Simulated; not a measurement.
A crystal relaxed with r2SCAN in a PAW code has space group R3m:H (No. 160) and a = 3.530 Å, c = 35.543 Å.

```json
{"atom": "Xx", "site": "3a", "x": "0.0000", "y": "0.0000", "z": "0.0044"}
{"atom": "Xx", "site": "3a", "x": "0.6667", "y": "0.3333", "z": "0.0768"}
{"atom": "Al", "site": "3a", "x": "0.3333", "y": "0.6667", "z": "0.1610"}
{"atom": "Al", "site": "3a", "x": "0.0000", "y": "0.0000", "z": "0.2545"}
{"atom": "P", "site": "3a", "x": "0.6667", "y": "0.3333", "z": "0.0217"}
{"atom": "P", "site": "3a", "x": "0.3333", "y": "0.6667", "z": "0.0942"}
{"atom": "P", "site": "3a", "x": "0.0000", "y": "0.0000", "z": "0.1886"}
{"atom": "P", "site": "3a", "x": "0.6667", "y": "0.3333", "z": "0.2821"}
```

With r2SCAN the valence top lies at Γ and the conduction bottom at F, 0.93 eV higher; the smallest vertical gap, at Γ, is 1.55 eV. HSE06 gives an indirect gap of 1.31 eV, from Γ to F; the least direct gap is 2.11 eV at Γ. With PBE the valence top lies at Γ and the conduction bottom at F, 0.65 eV higher; the smallest vertical gap, at Γ, is 1.30 eV. Meshes: r2SCAN 8×8×8, HSE06 6×6×6, PBE 8×8×8.

**Question.** Which element is Xx?
A. Ga
B. Tl
C. In
D. B

**Answer.** D. Xx is B: an ordered 8-atom cell of AlBP2 on the zincblende lattice (R3m). Around B lie 4 P at 1.98–2.13 Å; around B lie 4 P at 1.96–2.13 Å; around Al lie 4 P at 2.26–2.37 Å; around Al lie 4 P at 2.26–2.34 Å; around P lie 4 B at 1.96–2.13 Å; around P lie 3 B at 2.13 Å and 1 Al at 2.37 Å; around P lie 4 Al at 2.26–2.34 Å; around P lie 1 B at 1.98 Å and 3 Al at 2.26 Å.

All values are calculated for a non-magnetic cell, which may be hypothetical.

Timing: 6 timed runs behind this (inputs of 8 atoms) needed 6.8 s to 4.2 min of wall time each (median 32 s), on 4 threads of Arm Neoverse V2. Of these: PBE band structure, 6.8 s; r2SCAN single point, 14 s; PBE relaxation, 29 s; r2SCAN relaxation, 36 s; HSE06 single point, 4.2 min. Each time covers all that its run computed. The hosts were shared, so the times are rough. The program was a development build.
